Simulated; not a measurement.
An input:

```yaml
crystal:
  lattice:
    - [0.0, 1.7716436378, 1.7716436378]
    - [1.7716436378, 0.0, 1.7716436378]
    - [1.7716436378, 1.7716436378, 0.0]
  atoms:
    - { symbol: Cr, position: [0.0, 0.0, 0.0] }
hamiltonian:
  xc: revpbe
  pseudopotentials:
    kind: paw
    paw:
      Cr: "pseudopotentials/Cr.paw"
basis:
  ecutwfc: 420
  fft_grid_basis: typed
kpoints:
  mp_grid: { grid: [17, 17, 17], shift: [0, 0, 0] }
magnetization:
  spin_polarized: false
scf:
  occupations: { method: fermi_dirac, width: 0.1 }
  lower_state_search: "off"
output:
  stress: true
```

Output

```
Engine: dft, x86_64-unknown-linux-gnu
Pseudopotentials: kind: paw
Pseudopotential: Cr, paw, valence charge 14, recommended cutoff 420 eV (normal) 
Functional definition: revPBE
  parameter kappa = 1.245
  parameter beta = 0.06672455060314922
  exchange = pbe_x(kappa = kappa, mu = beta*pi^2/3)
  correlation = pbe_c(beta = beta)
Crystal: 1 atoms, lattice volume = 11.121 Å³
Basis set: ecut = 420 eV, 229 PW (Γ)
Bands: 11, of which v1, the nominal top of the filled ones, is band 7 counted from 1 (6 counted from 0)
Symmetry: 48 space group operations
Space group: Fm-3m (ITA 225), of the structure as read, at distance tolerance 2.2e-5 Å
k-points: 165 of 4913
Non-local potential: Cr, projectors of the file, l = 0: 3, l = 1: 2, l = 2: 3, l = 3: 1
PAW form: soft (Blöchl's): semilocal exchange-correlation on the pseudo side does not see the compensation charge
PAW frozen core: Cr, regenerated for the run's functional, and the local potential with it (the file was generated under x = pbe(κ = 0.804, μ = 0.2195149727645171), c = pbe(β = 0.06672455060314922))
PAW one-centre angular grid: Cr, 590 points (default); XC on 64 Gauss nodes
Initial density: superposition of atomic densities (neutral atoms: chi_scale 0, normalization atom), corrected by the library's trained network
Initial wavefunctions: pseudopotential atomic-orbital guess
Functional: x = revpbe(κ = 1.245, μ = 0.2195149727645171), c = pbe(β = 0.06672455060314922)
SCF iter   1: F=—  HF=-3380.518874 eV  |F-HF|=—  |Δ(HF+E_count)|=         —  Δρ=7.49e-3  dr2=4.19e-3  ethr=1.77e-3  ⟨swp⟩=4.0  Hψ=9002  notcnv=0
SCF iter   2: F=—  HF=-3380.518351 eV  |F-HF|=—  |Δ(HF+E_count)|=   5.23e-4  Δρ=3.80e-3  dr2=8.36e-4  ethr=2.99e-5  ⟨swp⟩=3.0  Hψ=4600  notcnv=0
SCF iter   3: F=—  HF=-3380.518090 eV  |F-HF|=—  |Δ(HF+E_count)|=   2.61e-4  Δρ=1.37e-3  dr2=5.61e-5  ethr=5.97e-6  ⟨swp⟩=3.0  Hψ=3195  notcnv=0
SCF iter   4: F=—  HF=-3380.518137 eV  |F-HF|=—  |Δ(HF+E_count)|=   4.66e-5  Δρ=1.46e-4  dr2=3.96e-7  ethr=4.01e-7  ⟨swp⟩=1.5  Hψ=2093  notcnv=0
iter 5 did not close the SCF: its close was put off for the readings that it lacked (scf_convergence_deferred on its scf_iter line)
SCF iter   5: F=-3380.518137 eV  HF=-3380.518137 eV  |F-HF|=3.33e-9  |Δ(HF+E_count)|=   6.86e-7  Δρ=1.19e-5  dr2=2.83e-9  ethr=2.83e-9  ⟨swp⟩=2.7  Hψ=2924  notcnv=0
SCF iter   6: F=-3380.518137 eV  HF=-3380.518137 eV  |F-HF|=3.18e-12  |Δ(HF+E_count)|=   3.89e-9  Δρ=4.62e-7  dr2=6.13e-12  ethr=2.02e-11  ⟨swp⟩=1.6  Hψ=5462  notcnv=0
SCF 1 converged in 6 iterations: F = -3380.518137 eV  dr2 = 6.13e-12
SCF converged after 6 iterations
Free energy (F): -3380.518137 eV
Harris-Foulkes:  -3380.518137 eV  (|F-HF|=3.18e-12)
Internal energy: -3380.464624 eV  (E = F + TS)
E sigma→0 (E₀):  -3380.491380 eV
Entropy (-TS):   -0.053514 eV (-53.514 meV/atom)
Fermi energy:    20.140405 eV
--- Per-component energies (eV) ---
  E_band       = -129.991093
  E_kinetic    = 345.319006
  E_local      = -1143.769570  (includes V_loc(G=0)·N_el)
  E_nonlocal   = 78.870427
  E_hartree    = 504.619752
  E_xc         = -140.720546
  E_vxc        = -179.424274  (∫ρ·V_xc dr)
  E_paw        = -1198.760131  (= ΣΔE_a)
  E_vpaw       = -240.226425  (= ΣTr[D̂ρ^β])
  E_aug_tail   = 0.000304  (compensation charges beyond the density's cutoff)
  E_ewald      = -1825.987441
  E_core_change = -0.036424  (= ΣΔE_core)
  E_smearing   = -0.053514  (= −TS)
  E_closure    = -0.000000  (closes the sum)
  Σ components = -3380.518137   (vs F -3380.518137, Δ=0.00e0)
--- Stress (GPa, compression-positive) ---
       22.336406      -0.000000       0.000000
       -0.000000      22.336406       0.000000
       -0.000000       0.000000      22.336406
  P = ⅓ Tr σ = 22.3364 GPa (223.364 kbar)
```

Run time: the revPBE equation of state behind this took 0.61 s on 2 threads (processor not recorded). The program was a development build.
